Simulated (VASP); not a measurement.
Wanted: the native input for a VASP 6.6.1 run.

- Task: single point
- Functional: PBEsol
- Potentials or basis: VASP PAW PBE potentials, release 64 (Pb_d, Se)
- Cutoff: 520 eV
- k mesh: 6 × 6 × 6
- Occupations: fermi-dirac, width 0.02 eV
- Spin: no spin polarisation
- Dipole correction: no
- Further INCAR settings: ALGO = Fast; EDIFF = 1e-06; NBANDS = 20

The structure of PbSe2 lies in POSCAR:

```
PbSe2
1.0
    2.0031690710      1.1565302024      5.6709847958
   -2.0031690710      1.1565302024      5.6709847958
    0.0000000000     -2.3130604048      5.6709847958
Pb Se
1 2
Direct
   -0.0012838214     -0.0012838214     -0.0012838214
    0.4398041772      0.4398041772      0.4398041772
    0.2281463109      0.2281463109      0.2281463109
```

The cell was built by a generator and needn't be a form met in nature.

One way to write it, as run:

INCAR

```
ALGO     = Fast           # electronic algorithm
EDIFF    = 1E-6           # SCF threshold, eV
ENCUT    = 520            # plane-wave cutoff, eV
GGA      = PS             # functional
ISIF     = 2              # what is computed and relaxed
ISMEAR   = -1             # smearing method
LASPH    = T              # aspherical terms in the spheres
LCHARG   = T              # write CHGCAR
LELF     = T              # ELF
LREAL    = F              # projectors in reciprocal space
LVHAR    = T            
LWAVE    = F              # write WAVECAR
NBANDS   = 20             # bands
NELM     = 100            # most SCF steps
PREC     = Accurate       # precision mode
SIGMA    = 0.02           # smearing width, eV
```

KPOINTS

```
k-points
0
Gamma
  6 6 6
```

Potentials or basis: VASP PAW PBE potentials, release 64 (Pb_d, Se).

Launch:

```console
$ cat potpaw_PBE.64/Pb_d/POTCAR potpaw_PBE.64/Se/POTCAR > POTCAR
$ mpirun -np 1 vasp_std > vasp.out
```

Results of the run:

The pressure is -0.8 GPa and the largest force is 0.242 eV/Å. The band gap on the k mesh is none (metal or under the smearing width).

Caveat: the PAW data sets were made with another functional, which shifts forces and pressure a little.

Run time: 59 s on 1 thread of Intel(R) Xeon(R) 6975P-C (Granite Rapids), with other jobs on the host, peak memory 0.33 GiB.
